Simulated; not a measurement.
**The 3-layer 2H-MoTe2 (2H stacking) between two gates**

Aim: screening and gap of the neutral 3-layer 2H-MoTe2 (2H stacking) between oppositely charged gates.

Method: plane-wave DFT, PBE-D3(BJ), built-in PAW, in the first sound run; inputs show where later runs differ.

Report form: the programs' logs are mostly left out.

### Step 1. The structure

The cell holds 9 atoms: 6 Te and 3 Mo. Its edges and angles: a = 3.550 Å, b = 3.550 Å, c = 66.822 Å, α = 90.0°, β = 90.0°, γ = 120.0°. Regions: layer 1: 2H-MoTe2, 3 atoms (2 Te and 1 Mo); layer 2: 2H-MoTe2, 3 atoms (2 Te and 1 Mo); layer 3: 2H-MoTe2, 3 atoms (2 Te and 1 Mo). Vacuum lies along c.

### Step 2. Relaxing the slab

The starting cell is a guess, so the in-plane lattice and the atoms are relaxed first, with the slab cut off from its images along the normal.

input.yaml reads:

```yaml
crystal:
  lattice:
    - [3.55, 0.0, 0.0]
    - [-1.775, 3.0743901834, 0.0]
    - [0.0, 0.0, 66.8223078927]
  atoms:
    - { symbol: Te, position: [0.3333333333, 0.6666666667, 0.365895773] }
    - { symbol: Mo, position: [0.0, 0.0, 0.3941356135] }
    - { symbol: Te, position: [0.3333333333, 0.6666666667, 0.422375454] }
    - { symbol: Te, position: [0.0, 0.0, 0.4717601595] }
    - { symbol: Mo, position: [0.3333333333, 0.6666666667, 0.5] }
    - { symbol: Te, position: [0.0, 0.0, 0.5282398405] }
    - { symbol: Te, position: [0.3333333333, 0.6666666667, 0.577624546] }
    - { symbol: Mo, position: [0.0, 0.0, 0.6058643865] }
    - { symbol: Te, position: [0.3333333333, 0.6666666667, 0.634104227] }
  periodic: [true, true, false]
kpoints:
  mp_grid: { grid: [12, 12, 1] }
hamiltonian:
  xc: pbe
  dispersion: d3bj
scf:
  occupations: { method: fermi_dirac, width: 0.05 }
  convergence: { dr2_threshold: 1.0e-09 }
relax:
  f_tol: 0.004
  max_steps: 90
  cell: {}
output:
  write_potential: true
  write_density: true
  volumetric_format: npy
```

Started as:

```console
dft run input.yaml --threads 4 --pin off --max-ram 12288MiB --backend cpu --events-out ev --progress --plain --runs-dir out
```

The job ended after 4.6 min (4 threads of Arm Neoverse V2, shared host; peak memory 2 GiB; 18 min of CPU time).

The steps of the relaxation:

| step | energy less that of the first step (eV) | largest force component (eV/Å) | volume (Å³) |
| --- | --- | --- | --- |
| 1 | 0.0000 | 1.0779 | 729.30 |
| 2 | 0.2667 | 1.8341 | 709.15 |
| 3 | -0.3221 | 0.2499 | 706.80 |
| 4 | -0.3434 | 0.0647 | 708.45 |
| 5 | -0.3484 | 0.0651 | 706.72 |
| 6 | -0.3502 | 0.0064 | 708.44 |
| 7 | -0.3503 | 0.0014 | 708.52 |
| 8* | -0.3490 | 0.0013 | 708.52 |

Relaxation steps marked * repeat the geometry before them on a plane-wave basis chosen anew for their cell, so energy and pressure can jump there. Relaxation step 2 was tried and not accepted.

Forces are held to the 12 operations that the run works with; a distortion that breaks them can't arise in this run.

```
cell as run  before  after  change
      a (Å)   3.550  3.499  -1.4 %
      b (Å)   3.550  3.499  -1.4 %
```

The atoms that moved most (Å, along periodic axes as changes of fractional coordinates times the final cell, across vacuum about the mean position):

```csv
atom,dx,dy,dz,length
Te1,0.000,0.000,0.294,0.294
Te9,0.000,0.000,-0.294,0.294
Mo8,0.000,0.000,-0.223,0.223
Mo2,0.000,0.000,0.223,0.223
Te7,0.000,0.000,-0.155,0.155
Te3,0.000,0.000,0.155,0.155
Te6,0.000,0.000,-0.071,0.071
Te4,0.000,0.000,0.071,0.071
```

The lattice constant a goes from 3.550 to 3.499 Å.

### Step 3. Gated layer, displacement field 0, start network

The slab is cut off from its images along the normal. Two sheets of opposite charge stand for the gates, so the stack stays neutral in a displacement field; barriers ahead of the sheets keep electrons from leaking to them. The uncharged case sets the zero.

The cell differs from the one that the last finished run ended in (c 66.822 → 65.235 Å).

input.yaml reads:

```yaml
crystal:
  lattice:
    - [3.4990520848, 0.0, 0.0]
    - [-1.7495260424, 3.0302679946, 0.0]
    - [0.0, 0.0, 65.2346914655]
  atoms:
    - { symbol: Te, position: [0.3333333333, 0.6666666667, 0.3671359435] }
    - { symbol: Mo, position: [0.0, 0.0, 0.3949851367] }
    - { symbol: Te, position: [0.3333333333, 0.6666666667, 0.4228654858] }
    - { symbol: Te, position: [0.0, 0.0, 0.4721556001] }
    - { symbol: Mo, position: [0.3333333333, 0.6666666667, 0.5] }
    - { symbol: Te, position: [0.0, 0.0, 0.5278443999] }
    - { symbol: Te, position: [0.3333333333, 0.6666666667, 0.5771345142] }
    - { symbol: Mo, position: [0.0, 0.0, 0.6050148633] }
    - { symbol: Te, position: [0.3333333333, 0.6666666667, 0.6328640565] }
  periodic: [true, true, false]
  symmetry: { detect: true }
kpoints:
  mp_grid: { grid: [24, 24, 1] }
  band_path:
    path: [[0, 0, 0], [0.5, 0, 0], [0.33333333, 0.33333333, 0], [0, 0, 0]]
    npoints: 16
hamiltonian:
  xc: pbe
  dispersion: d3bj
scf:
  occupations: { method: fermi_dirac, width: 0.05 }
  convergence: { dr2_threshold: 1.0e-10 }
output:
  forces: true
  eigenvalues: true
  dos: { projected: true, e_range: [-3, 3], de: 0.01 }
  write_potential: true
  write_density: true
  volumetric_format: npy
  elf: true
external_charges:
  - { charge: 0, barrier: 10, axis: 3, height: 45.785, sigma: 0.25 }
  - { charge: 0, barrier: 10, axis: 3, height: 19.45, sigma: 0.25 }
```

It took 3.9 min on 4 threads; peak memory 3.4 GiB.

This step gave:

- gap along the path: 0.7276 eV
- smallest direct gap along the path: 1.115 eV
- gap, the smaller of path and mesh: 0.7276 eV
- potential beyond the upper barrier and gate, less the barrier, from the Fermi level: 4.275 eV

Running mean over a fixed 2.8 Å (it still follows the layers) of the planar mean; beyond a gate it holds the 10 eV model barrier. The electron's electrostatic potential energy less the Fermi level by z:

```
z (Å)  electron's electrostatic potential energy less the Fermi level (eV)
  5.0                                                                 14.3
  7.5                                                                 14.3
 10.0                                                                 14.3
 12.5                                                                 14.3
 15.0                                                                 14.3
 17.5                                                                 14.2
 20.0                                                                 7.27
 22.5                                                                 1.36
 25.0                                                                -7.27
 27.5                                                                -3.54
 30.0                                                               -0.857
 32.5                                                                -8.04
 35.0                                                                -1.35
 37.5                                                                -2.21
 40.0                                                                -7.31
 42.5                                                                0.897
 45.0                                                                 6.58
 47.5                                                                 14.1
 50.0                                                                 14.3
 52.5                                                                 14.3
 55.0                                                                 14.3
 57.5                                                                 14.3
 60.0                                                                 14.3
```

The density of states has structure finer than the step of the table below, so its rows give means over 0.2 eV, whole bins alone (the curve runs from -3 to 2.35 eV). Peaks (eV: height): -2.32: 14.8, -1.80: 16.5, -0.92: 13.5, 0.98: 20.9, 1.21: 18.0, 1.26: 23.3, 1.32: 19.4.

The density of states by energy, zero at the Fermi level of the run, which the smearing sets inside the gap; means over each step:

```csv
energy (eV),density of states (states/eV a cell)
-2.8,8.16
-2.6,5.90
-2.4,9.35
-2.2,11.2
-2.0,11.1
-1.8,11.5
-1.6,9.77
-1.4,7.53
-1.2,7.76
-1.0,10.0
-0.8,8.56
-0.6,3.60
-0.4,0.976
-0.2,0
0.0,0
0.2,0
0.4,1.00
0.6,3.23
0.8,8.30
1.0,11.3
1.2,14.6
1.4,12.3
1.6,7.86
1.8,9.26
2.0,8.22
2.2,5.33
```

Projected DOS per atom over height of the atomic layer and energy from the Fermi level. Layers: Te Mo Te Te Mo Te Te Mo Te from below.

Ten even steps from '0' (0.00 states/eV) to '9' (3.60 states/eV), each cell a mean:
```
111121111
132232231
141131141
251141152
291191192
171171171
051050150
000010000
000000000
000000000
000000000
000000000
131121131
142252241
241131142
131141131
242242242
242242242
343242343
232232232
121121121
132232231
```
Columns: height of the atomic layer (Å) from 23.9 to 41.3 (not evenly spaced); rows upwards: energy from the Fermi level (eV) from -2.98 to 2.32.

The electronic bands at the labelled points (eV, zero at the Fermi level of the run, which the smearing sets inside the gap):

```csv
point,band 66,band 67,band 68,band 69,band 70,band 71,band 72,band 73
Γ,-1.35,-1.32,-0.43,-0.36,2.54,2.54,2.60,2.60
halfway,-1.46,-1.44,-1.31,-1.27,0.85,1.02,1.25,1.50
M,-1.35,-0.93,-0.77,-0.65,0.93,0.96,0.98,1.12
halfway,-2.10,-0.87,-0.75,-0.65,0.86,0.93,0.98,1.37
K,-2.27,-0.69,-0.58,-0.47,0.65,0.65,0.66,0.80
halfway,-1.34,-1.17,-1.09,-1.04,0.47,0.71,1.02,1.26
Γ,-1.35,-1.32,-0.43,-0.36,2.54,2.54,2.60,2.60
```

Valence density in the ca plane at fractional y = 0.667, with atoms of Te and Mo within 0.2 Å of it. It is the smooth field of the valence electrons, not physical close to the nuclei.

Ten steps, logarithmic in the rise over the least value, from '0' (0 e/Å³) to '9' (15 e/Å³), each cell a mean:
```
00000000000000000011122223222111100112332221
00000000000000000011111233221111000112332211
00000000000000000112222222222221100112222222
00000000000000001234432222223443210011222234
00000000000000001357863211235786321001112367
00000000000000012479984211237998421000112478
00000000000000002369974211236997421000112468
00000000000000001246643221234664311001122346
00000000000000000123322222222332110012222223
```
Columns run along c (16.0 Å, from fractional 0.26 to 0.50 of the cell), rows up along a (3.5 Å). Atoms in or near the plane, at fractional coordinates: Te at (0.37, 0.33), Te at (0.42, 0.33), Mo at (0.50, 0.33).

Electrostatic potential energy in the ca plane at fractional y = 0.667, with atoms of Te and Mo within 0.2 Å of it. With pseudopotentials it is smooth inside the atoms' cores, unlike the true potential.

Ten even steps from '0' (-26 eV) to '9' (11 eV), each cell a mean:
```
99999998776666666665555433455556666654224555
99999998776666666666665422355666666653113566
99999998776666666654455444455445666654334555
99999998776666666420014555542001466665555420
99999998776666665227731455521773156666665200
99999998776666665169970466515998146666664000
99999998776666665149960456514996146666665100
99999998776666666312302555530231256666555300
99999998776666666542235544554223566665445543
```
Columns run along c (16.0 Å, from fractional 0.26 to 0.50 of the cell; values clipped at the 3rd and 97th percentile), rows up along a (3.5 Å). Atoms in or near the plane, at fractional coordinates: Te at (0.37, 0.33), Te at (0.42, 0.33), Mo at (0.50, 0.33).

ELF in the ca plane at fractional y = 0.667, with atoms of Te and Mo within 0.2 Å of it. It is the smooth field of the valence electrons, not physical close to the nuclei.

Ten even steps from '0' (0.00) to '9' (0.84), each cell a mean:
```
00000000000000001234442222224443211477656643
00000000000000000112332123113322101477656653
00000000000000124566664222246665421367666532
00000000000002478875566422466556761135565334
00000000000024799852135532554114784012343378
00000000000125899730014532442002685100122485
00000000000025899740024532453002685101232487
00000000000013689864356532465445772113454357
00000000000001247776666322356666741256666422
```
Columns run along c (16.0 Å, from fractional 0.26 to 0.50 of the cell), rows up along a (3.5 Å). Atoms in or near the plane, at fractional coordinates: Te at (0.37, 0.33), Te at (0.42, 0.33), Mo at (0.50, 0.33).

The gap, the smaller of path and mesh, is 0.728 eV.

### Step 4. Gated layer, displacement field 1.81 V/nm

Changes to input.yaml since step 3:

```diff
@@ -31,3 +31,2 @@
   eigenvalues: true
-  dos: { projected: true, e_range: [-3, 3], de: 0.01 }
   write_potential: true
@@ -35,5 +34,6 @@
   volumetric_format: npy
-  elf: true
 external_charges:
   - { charge: 0, barrier: 10, axis: 3, height: 45.785, sigma: 0.25 }
+  - { charge: -0.010603, axis: 3, height: 47.285, sigma: 0.5 }
   - { charge: 0, barrier: 10, axis: 3, height: 19.45, sigma: 0.25 }
+  - { charge: 0.010603, axis: 3, height: 17.95, sigma: 0.5 }
```

Run time: 4.2 min. Hardware: 4 threads; peak memory 2.9 GiB.

Numbers from this step:

```yaml
gap_along_the_path: 0.6845 eV
smallest_direct_gap_along_the_path: 0.9861 eV
gap_the_smaller_of_path_and_mesh: 0.6845 eV
potential_beyond_the_upper_barrier_and_gate_less_the_barrier_from_the_fermi_level: 5.215 eV
```

Electronic bands along the path, in eV, zero at the Fermi level of the run, which the smearing sets inside the gap:

```csv
point,band 66,band 67,band 68,band 69,band 70,band 71,band 72,band 73
Γ,-1.27,-1.27,-0.46,-0.34,2.49,2.49,2.59,2.59
halfway,-1.40,-1.39,-1.34,-1.23,0.82,1.03,1.26,1.47
M,-1.26,-0.96,-0.79,-0.61,0.86,0.95,1.06,1.09
halfway,-2.08,-0.91,-0.76,-0.61,0.81,0.92,1.03,1.33
K,-2.22,-0.72,-0.59,-0.43,0.56,0.65,0.75,0.78
halfway,-1.31,-1.21,-1.10,-0.99,0.45,0.71,1.02,1.22
Γ,-1.27,-1.27,-0.46,-0.34,2.49,2.49,2.59,2.59
```

The gap, the smaller of path and mesh, is 0.685 eV.

### Step 5. Gated layer, displacement field -1.81 V/nm

Changes to input.yaml since step 4:

```diff
@@ -36,4 +36,4 @@
   - { charge: 0, barrier: 10, axis: 3, height: 45.785, sigma: 0.25 }
-  - { charge: -0.010603, axis: 3, height: 47.285, sigma: 0.5 }
+  - { charge: 0.010603, axis: 3, height: 47.285, sigma: 0.5 }
   - { charge: 0, barrier: 10, axis: 3, height: 19.45, sigma: 0.25 }
-  - { charge: 0.010603, axis: 3, height: 17.95, sigma: 0.5 }
+  - { charge: -0.010603, axis: 3, height: 17.95, sigma: 0.5 }
```

Wall time 4.1 min (4 threads); peak memory 2.9 GiB.

Electronic bands along the path, in eV, zero at the Fermi level of the run, which the smearing sets inside the gap:

(Unchanged from step 4.)

The gap, the smaller of path and mesh, is 0.685 eV.

### Step 6. Gated layer, displacement field 3.62 V/nm

Changes to input.yaml since step 5:

```diff
@@ -36,4 +36,4 @@
   - { charge: 0, barrier: 10, axis: 3, height: 45.785, sigma: 0.25 }
-  - { charge: 0.010603, axis: 3, height: 47.285, sigma: 0.5 }
+  - { charge: -0.021206, axis: 3, height: 47.285, sigma: 0.5 }
   - { charge: 0, barrier: 10, axis: 3, height: 19.45, sigma: 0.25 }
-  - { charge: -0.010603, axis: 3, height: 17.95, sigma: 0.5 }
+  - { charge: 0.021206, axis: 3, height: 17.95, sigma: 0.5 }
```

It took 4.3 min on 4 threads; peak memory 2.9 GiB; 17 min of CPU time.

The gap, the smaller of path and mesh, is 0.594 eV.

### Step 7. Gated layer, displacement field -3.62 V/nm

Changes to input.yaml since step 6:

```diff
@@ -31,2 +31,3 @@
   eigenvalues: true
+  dos: { projected: true, e_range: [-3, 3], de: 0.01 }
   write_potential: true
@@ -34,6 +35,7 @@
   volumetric_format: npy
+  elf: true
 external_charges:
   - { charge: 0, barrier: 10, axis: 3, height: 45.785, sigma: 0.25 }
-  - { charge: -0.021206, axis: 3, height: 47.285, sigma: 0.5 }
+  - { charge: 0.021206, axis: 3, height: 47.285, sigma: 0.5 }
   - { charge: 0, barrier: 10, axis: 3, height: 19.45, sigma: 0.25 }
-  - { charge: 0.021206, axis: 3, height: 17.95, sigma: 0.5 }
+  - { charge: -0.021206, axis: 3, height: 17.95, sigma: 0.5 }
```

Run time: 4.4 min. Hardware: 4 threads; peak memory 3.4 GiB.

The gap, the smaller of path and mesh, is 0.594 eV.

### Step 8. Gated layer, displacement field 5.43 V/nm

Changes to input.yaml since step 7:

```diff
@@ -38,4 +38,4 @@
   - { charge: 0, barrier: 10, axis: 3, height: 45.785, sigma: 0.25 }
-  - { charge: 0.021206, axis: 3, height: 47.285, sigma: 0.5 }
+  - { charge: -0.031809, axis: 3, height: 47.285, sigma: 0.5 }
   - { charge: 0, barrier: 10, axis: 3, height: 19.45, sigma: 0.25 }
-  - { charge: -0.021206, axis: 3, height: 17.95, sigma: 0.5 }
+  - { charge: 0.031809, axis: 3, height: 17.95, sigma: 0.5 }
```

Run time: 4.3 min. Hardware: 4 threads; peak memory 3.4 GiB.

The gap, the smaller of path and mesh, is 0.484 eV.

### Step 9. The series together

This step: plane-wave DFT, PBE-D3(BJ), built-in PAW; response to a displacement field between two gates.

The potential behind each gate is read from every run and counted from the uncharged case.

This step gave:

```
electrostatic distance between the gates : 10.38 Å
geometric distance between the gates     : 29.33 Å
```

Electron's potential behind the upper gate less behind the lower, less the value without field. Table of step of the electron's potential energy between the gates by displacement field D/eps0:

```
displacement field D/eps0 (V/nm)  step of the electron's potential energy between the gates (eV)
                           -3.62                                                           -3.76
                           -1.81                                                           -1.88
                            0.00                                                               0
                            1.81                                                            1.88
                            3.62                                                            3.76
                            5.43                                                            5.63
```

(Part 1 of 2 ends here.)

[Logs are printed without paths, hosts, clocks, repeated set-up lines and the standing remarks that a program may print on its own settings, such as how far it seeks lower states.]

[Hosts, paths, dates, database ids (printed as entryN), source tags and the programs' standing remarks are cut or masked in the printed files.]

[Maps of the electrostatic potential energy from the program leave out the sawtooth potential of an applied field or a dipole correction, so their vacuum need not be flat; planar profiles and work functions include it.]

[The density of states shown here was stored with 400 of the rows of the run's finer table, so its peaks can read low, often by over a quarter, or be missed, and its means over a window can be off by a tenth or more.]
